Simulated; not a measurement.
These are results of an electronic-structure code, DFT PBE, scalar-relativistic, plane waves, PAW, and for the lanthanide a 4f-in-core norm-conserving potential, not measurements. Settings: cutoff 690 eV, Γ-centred meshes spaced at most about 0.3 Å⁻¹, and about 0.25 Å⁻¹ or finer for metals (2π included), Gaussian smearing. No spin polarisation.

Each guess is relaxed in cell and atoms at zero pressure, on a coarse mesh first where it starts far from rest and then on a converged one. The steps can't lower the symmetry of the start, but it can rise. Energies are static (0 K, no zero-point motion).

This guess for TmZn isn't its lowest structure:

```cif
data_structure
_symmetry_space_group_name_H-M 'P 1'
_symmetry_Int_Tables_number 1
_cell_length_a 3.8178
_cell_length_b 3.8178
_cell_length_c 3.8178
_cell_angle_alpha 60.000
_cell_angle_beta 60.000
_cell_angle_gamma 60.000
_cell_volume 39.35
loop_
_atom_site_label
_atom_site_type_symbol
_atom_site_fract_x
_atom_site_fract_y
_atom_site_fract_z
_atom_site_occupancy
Tm1 Tm 0.00000 0.00000 0.00000 1
Zn1 Zn 0.50000 0.50000 0.50000 1
```

**Question.** What does it relax into?

**Answer.** Fm-3m at 19.7 Å³/atom → Fm-3m (rock salt type) at 24.6 Å³/atom. Conventional cell: a = 5.820 Å. Tm has 6 Zn at 2.91 Å and 12 Tm at 4.12 Å; Zn is surrounded by 6 Tm at 2.91 Å.

Space group Fm-3m (No. 225). a = 5.820 Å, b = 5.820 Å, c = 5.820 Å, α = 90.00°, β = 90.00°, γ = 90.00°
```tsv
atom	site	symmetry	x	y	z
Tm	4a	m-3m	0.0000	0.0000	0.0000
Zn	4b	m-3m	0.5000	0.0000	0.0000
```

**Question.** Compare it with the lowest TmZn structure at this level.

**Answer.** It lies 0.32 eV/atom above the lowest of the 3 forms computed, a structure that the Crystallography Open Database (COD) lists, of the caesium chloride type. Space group Pm-3m (No. 221), cubic, a = 3.510 Å. Around Tm lie 8 Zn at 3.04 Å and 6 Tm at 3.51 Å; around Zn lie 8 Tm at 3.04 Å and 6 Zn at 3.51 Å. That form has 21.6 Å³/atom and no gap on its mesh, nor has the guess's end. Counting all near atoms (those within 1.25 times the shortest distance at each site; a plus sign parts nearer from farther groups), the guess's end has Tm 6, Zn 6 and the lowest form has Tm 8+6, Zn 8+6.

Some candidate types were left out of the draw beforehand, so a known form may be missing.

The lanthanide is trivalent by construction, without f bands, f moments or other valences.
